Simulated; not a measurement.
The cell below belongs to a search over invented structures; it isn't taken from experiment.

Input and command of a plane-wave DFT calculation:

```yaml
crystal:
  lattice:
    - [6.6141043002, 0.0, 0.049659424]
    - [0.0, 3.8294003768, 0.0]
    - [0.0162249912, 0.0, 7.0542045486]
  atoms:
    - { symbol: Sn, position: [0.7535703999, 0.75, 1.0001463124] }
    - { symbol: Sn, position: [0.2464296001, 0.25, -0.0001463124] }
    - { symbol: Se, position: [0.5853979349, 0.25, 0.7683785174] }
    - { symbol: Se, position: [0.4146020651, 0.75, 0.2316214826] }
    - { symbol: S, position: [0.9150201886, 0.25, 0.2080908819] }
    - { symbol: S, position: [0.0849798114, 0.75, 0.7919091181] }
basis:
  ecutwfc: 420
kpoints:
  mp_grid: { grid: [4, 8, 4] }
hamiltonian:
  xc: pbe
scf:
  occupations: { method: gaussian, width: 0.02 }
output:
  forces: true
  stress: true
  eigenvalues: true
relax:
  adjacent_minimum: "off"
  f_tol: 0.01
  max_steps: 30
  cell: { stress_tol: 0.1, fix: [volume] }
```

```bash
dft run input.yaml --threads 1 --pin off --max-ram 2560MiB --backend cpu --events-out ev --progress --plain --runs-dir out
```

Processor: Intel(R) Xeon(R) Processor @ 2.50GHz (Skylake/Cascade Lake), 1 thread, on a host shared with other jobs.

Q: Estimate time, memory and problem size.

A: About 4.5 min, peak memory 0.64 GiB. It solves 44 bands at 50 k points (after reduction by symmetry) with about 3509 plane waves, in 39 SCF iterations over 6 ionic steps.
